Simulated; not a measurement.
Molecular dynamics on a 1×1×1 supercell (4 atoms) of AgInO2 (3R delafossite), relaxed with r2SCAN. Forces come from PBEsol in a plane-wave code: Langevin thermostat and barostat (NPT), 800 K, steps of 2 fs. Spin polarisation is off, nuclei are classical, and the run is far too short for thermal averages. The structure comes from a prototype and may be hypothetical.

```yaml
crystal:
  lattice:
    - [1.6421551729, 0.9480987311, 6.3176708894]
    - [-1.6421551729, 0.9480987311, 6.3176708894]
    - [0.0, -1.8961974623, 6.3176708893]
  atoms:
    - { symbol: Ag, position: [0.0, 0.0, 0.0] }
    - { symbol: In, position: [0.5, 0.5, 0.5] }
    - { symbol: O, position: [0.1099778083, 0.1099778083, 0.1099778083] }
    - { symbol: O, position: [0.8900221917, 0.8900221917, 0.8900221917] }
kpoints:
  mp_grid: { grid: [4, 4, 4] }
hamiltonian:
  xc: pbesol
scf:
  occupations: { method: fermi_dirac, width: 0.069 }
md:
  ensemble: npt_langevin
  temperature: 800
  timestep: 2.0
  n_steps: 40
  initial_velocities: maxwell_boltzmann
  seed: 8736
```

Command: `dft run input.yaml --threads 4 --pin off --max-ram 3686MiB --backend cpu --events-out ev --progress --plain --runs-dir out`. Wall time 86 s on 4 threads of Arm Neoverse N1 (shared host); peak host memory 0.5 GiB.

```csv
step,t (fs),T (K),free energy F from step 0 (meV/atom),kinetic energy (meV/atom),pressure (GPa),volume (Å³/atom),largest force (eV/Å)
0,0,600,0.0,77.6,-0.27,14.75,0.21
1,2,512,0.9,66.2,-0.42,14.76,0.37
2,4,500,3.6,64.6,-0.49,14.77,0.50
3,6,524,7.9,67.8,-0.45,14.77,0.72
4,8,391,13.2,50.5,-0.48,14.77,0.93
5,10,309,18.1,39.9,-0.47,14.76,1.10
6,12,238,22.2,30.8,-0.39,14.76,1.23
7,14,208,24.4,26.8,-0.23,14.74,1.31
8,16,193,24.9,24.9,-0.01,14.72,1.35
9,18,154,25.3,19.9,0.20,14.70,1.36
10,20,163,25.9,21.1,0.45,14.68,1.38
11,22,183,26.7,23.6,0.72,14.67,1.40
12,24,197,28.1,25.4,0.98,14.65,1.43
13,26,272,30.2,35.2,1.35,14.64,1.45
14,28,296,33.1,38.3,1.78,14.62,1.49
15,30,344,37.4,44.5,2.36,14.59,1.56
16,32,356,43.4,46.0,2.97,14.56,1.63
17,34,343,50.0,44.4,3.51,14.54,1.75
18,36,304,56.4,39.3,4.00,14.51,1.93
19,38,261,61.7,33.8,4.39,14.49,2.07
20,40,336,64.9,43.4,4.72,14.47,2.20
21,42,412,66.2,53.2,4.96,14.45,2.31
22,44,491,65.7,63.4,5.11,14.44,2.37
23,46,451,62.9,58.3,5.03,14.42,2.36
24,48,528,57.9,68.2,4.95,14.40,2.27
25,50,526,52.2,68.0,4.73,14.39,2.09
26,52,498,47.1,64.4,4.45,14.39,1.86
27,54,640,42.7,82.7,4.34,14.37,1.60
28,56,700,39.8,90.5,4.23,14.36,1.28
29,58,725,40.0,93.7,4.15,14.36,1.18
30,60,643,45.0,83.2,4.16,14.36,1.47
31,62,557,53.5,72.1,4.38,14.34,1.79
32,64,449,64.1,58.1,4.68,14.33,2.12
33,66,411,76.5,53.2,5.14,14.31,2.47
34,68,408,89.1,52.8,5.64,14.30,2.79
35,70,388,98.8,50.2,6.01,14.28,3.03
36,72,425,103.6,54.9,6.18,14.28,3.11
37,74,549,101.9,71.0,6.17,14.28,3.02
38,76,658,94.0,85.0,6.00,14.27,2.75
39,78,770,81.1,99.5,5.64,14.27,2.36
40,80,925,66.8,119.6,5.32,14.27,1.93
```

The temperature starts at 600 K, is lowest at step 9 (154 K, 18 fs) and ends at 925 K. The atoms start on their lattice sites with kinetic energy alone, so much of it first passes into potential energy. The first value is 3/4 of the setting, since velocities are drawn without the motion of the centre of mass and T is counted over all atoms.

Positions (Å) and forces (eV/Å) at step 40:
```
cell (Å): 1.624 0.938 6.248; -1.624 0.938 6.248; 0.000 -1.875 6.248
Ag   0.015   0.027  -0.023    -0.355  -0.058   0.957
In  -0.129   0.068   9.362    -1.590  -0.968   0.513
O   -0.245  -0.031   2.058     1.277   0.762  -0.613
O   -0.296  -0.022  16.751     0.668   0.265  -0.857
```
